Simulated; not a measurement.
**Guessed and relaxed cells of Sb5S2**

The cell of Sb5S2 is invented: species swapped into a database cell of Rb2Te5 (C2/m, No. 12), with S on the Rb sites and Sb on the Te sites. Lengths were set from tabulated atomic sizes, so they are only a guess.

start.cif

```cif
data_structure
_symmetry_space_group_name_H-M 'C2/m'
_symmetry_Int_Tables_number 12
_cell_length_a 10.7341
_cell_length_b 8.4809
_cell_length_c 5.3128
_cell_angle_alpha 90.000
_cell_angle_beta 116.964
_cell_angle_gamma 90.000
_cell_volume 431.08
loop_
_atom_site_label
_atom_site_type_symbol
_atom_site_symmetry_multiplicity
_atom_site_Wyckoff_symbol
_atom_site_fract_x
_atom_site_fract_y
_atom_site_fract_z
_atom_site_occupancy
Sb1 Sb 2 a 0.00000 0.00000 0.00000 1
Sb2 Sb 8 j 0.09226 0.23766 0.75896 1
S1 S 4 i 0.81837 0.50000 0.64140 1
```

Computed with DFT PBE, scalar-relativistic, plane waves, PAW. Cutoff 420 eV, Gaussian smearing, Γ-centred meshes. Cell and atoms relax first on a coarse mesh, the cell is then made exact in the group found at 0.06 to 0.08 Å, and last on a converged mesh; the steps can't lower the symmetry of their start. No spin polarisation.

end.cif

```cif
data_structure
_symmetry_space_group_name_H-M 'C2/m'
_symmetry_Int_Tables_number 12
_cell_length_a 11.9363
_cell_length_b 7.6233
_cell_length_c 5.0572
_cell_angle_alpha 90.000
_cell_angle_beta 112.040
_cell_angle_gamma 90.000
_cell_volume 426.55
loop_
_atom_site_label
_atom_site_type_symbol
_atom_site_symmetry_multiplicity
_atom_site_Wyckoff_symbol
_atom_site_fract_x
_atom_site_fract_y
_atom_site_fract_z
_atom_site_occupancy
Sb1 Sb 2 a 0.00000 0.00000 0.00000 1
Sb2 Sb 8 j 0.63188 0.77132 0.77179 1
S1 S 4 i 0.18684 0.00000 0.54047 1
```

The symmetry stays C2/m (No. 12). The volume per atom shrinks by 1.1 %, from 30.8 to 30.5 Å³. The shortest distance goes from 2.56 Å (Sb–Sb) to 2.58 Å (Sb–S). The end is written in a standard setting, so origin, axes and order of atoms can differ from the start's.

For Sb5S2, the volume per atom is 30.47 Å³ and the density is 5.24 g/cm³. The energy over the elements is +0.07 eV/atom and the gap on the 6×6×8 mesh of the 7-atom cell is 0 eV (a metal).

Energies over the elements count from the elements' standard structures at the same level, with no fitted energy shifts. The separate elements lie lower, so it is unstable against them.

The last run used Gaussian smearing of 0.10 eV. These runs have no spin–orbit coupling, which can matter for Sb. An odd number of electrons in the primitive cell allows no gap without spin; a larger cell or a magnetic state could open one. The reference form of S is held partly by dispersion forces, which this level lacks. Symmetry constrained the relaxation, so the result can be a saddle point. Another cell of the same search, in R-3m, lies 123 meV/atom lower, so this cell isn't the stable form at this level.

Cost: 3 of the runs behind this (PBE cell relaxation; inputs of 7 atoms) took 1.7 to 11 min of wall time each, on one thread of Arm Neoverse V1. Launch command: `dft run input.yaml --threads 1 --pin off --max-ram 2560MiB --backend cpu --events-out ev --progress --plain --runs-dir out`. The hosts were shared with other jobs. The program was a development build.
